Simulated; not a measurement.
MgTe in the NiAs-type structure at its r2SCAN geometry. The base run uses r2SCAN on a modest mesh; each further run changes one setting, sensibly or not. Doubtful ones may also carry a cap on iterations. All numbers are computed, and spin polarisation is off unless an edit sets a moment.

Base input:
```yaml
crystal:
  lattice:
    - [4.2102256343, 0.0, 0.0]
    - [-2.1051128171, 3.6461623549, 0.0]
    - [0.0, 0.0, 6.8610786165]
  atoms:
    - { symbol: Mg, position: [0.0, 0.0, 0.0] }
    - { symbol: Mg, position: [0.0, 0.0, 0.5] }
    - { symbol: Te, position: [0.3333333333, 0.6666666667, 0.25] }
    - { symbol: Te, position: [0.6666666667, 0.3333333333, 0.75] }
kpoints:
  mp_grid: { grid: [6, 6, 4] }
hamiltonian:
  xc: r2scan
scf:
  occupations: { method: fixed }
  n_extra_bands: 5
output:
  forces: true
  stress: true
  eigenvalues: true
  write_density: true
  write_potential: true
  elf: true
  volumetric_format: npy
```

Base results:
```
Basis set: ecut = 500 eV, 2719 PW (Γ)
Symmetry: 24 space group operations
Space group: P63/mmc (ITA 194)
k-points: 21 of 144
SCF converged after 7 iterations
Free energy (F): -17846.465718 eV
Fermi energy:    7.498299 eV
--- Stress (GPa, compression-positive) ---
       -0.010214       0.000000       0.000000
        0.000000      -0.010214       0.000000
        0.000000       0.000000       0.012531
  P = ⅓ Tr σ = -0.0026 GPa (-0.026 kbar)
```
The gap over this mesh is 1.397 eV.

Command: `dft run input.yaml --threads 4 --pin off --max-ram 3686MiB --backend cpu --events-out ev --progress --plain --runs-dir out`. It took 6.8 s on 4 threads of Arm Neoverse N1, with other jobs on the host, load about 0.9 per core; peak host memory 0.64 GiB.

**Question.** The input is altered as follows. How does the run end?
```yaml
scf:
  mixing: { beta: 1.0 }
  max_iter: 56
```

**Answer.** It converges in 7 iterations, as the base does. The result is the base's, as it should be for a key that only affects how the solution is found.

**Question.** Predict the outcome of this edit.
```yaml
scf:
  occupations: { method: methfessel_paxton, width: 0.05 }
```

**Answer.** Energy, stress and gap stay within 1 meV an atom, 0.1 GPa and 0.005 eV of the base. The width is small against the gap, so it doesn't matter.

**Question.** What happens with this change?
```yaml
scf:
  occupations: { method: gaussian, width: 0.001 }
```

**Answer.** Energy, stress and gap stay within 1 meV an atom, 0.1 GPa and 0.005 eV of the base. The width is small against the gap, so it doesn't matter.

**Question.** The input is altered as follows. How does the run end?
```yaml
scf:
  n_extra_bands: 1
```

**Answer.** Energy, stress and gap stay within 1 meV an atom, 0.1 GPa and 0.005 eV of the base. Empty bands don't enter the energy of an insulator with fixed occupations.

**Question.** What happens with this change?
```yaml
scf:
  max_iter: 70
basis:
  ecutrho_ratio: 8
```

**Answer.** Energy, stress and gap stay within 1 meV an atom, 0.1 GPa and 0.005 eV of the base. The result hardly depends on this setting here.

**Question.** These lines are set or replaced. What follows?
```yaml
scf:
  mixing: { preconditioner: none }
```

**Answer.** It converges in 6 iterations against the base's 7. The result is the base's, as it should be for a key that only affects how the solution is found.

Spin-orbit coupling is left out, which matters wherever the heavy atoms make up the band edges.
